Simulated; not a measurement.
A run of the program is set up as follows.

Contents of input:

```
crystal:
  lattice:
    - [2.80065031, 0.0, 0.0]
    - [-1.40032515, 2.42543431, 0.0]
    - [0.0, 0.0, 3.9932808]
  atoms:
    - { symbol: Nb, position: [0.33333333, 0.66666667, 0.0] }
    - { symbol: W, position: [0.66666667, 0.33333333, 0.5] }
hamiltonian:
  xc: hse06
  pseudopotentials: { kind: paw_fr }
magnetization:
  noncollinear: true
  spin_orbit: true
kpoints:
  mp_grid: { grid: [5, 5, 3] }
scf:
  occupations: { method: fermi_dirac, width: 0.05 }
output:
  forces: true
  stress: true
  eigenvalues: true
  write_density: true
  write_potential: true
  elf: true
  volumetric_format: npy
```

(1) Estimate the band gap on the k mesh.

(2) What does it give for the pressure?

## Answers

(1) none (metal or under the smearing width).

(2) 80.8 GPa.

Caveat: the k mesh is coarse (spacing up to 0.52 Å⁻¹), so the values aren't converged, least of all with exact exchange; the pressure on the cell as given is tens of GPa; the PAW data sets come from PBE, with cores solved anew for the run's functional, which leaves a small shift of forces and pressure; the thresholds are loose for stress.

The HSE06 single point with spin-orbit coupling behind this (2 atoms in its input) took 40 s of wall time on one NVIDIA H100 GPU, with 2 threads of AMD EPYC 7R13 (Zen 3). The host was shared, and the program was a development build.
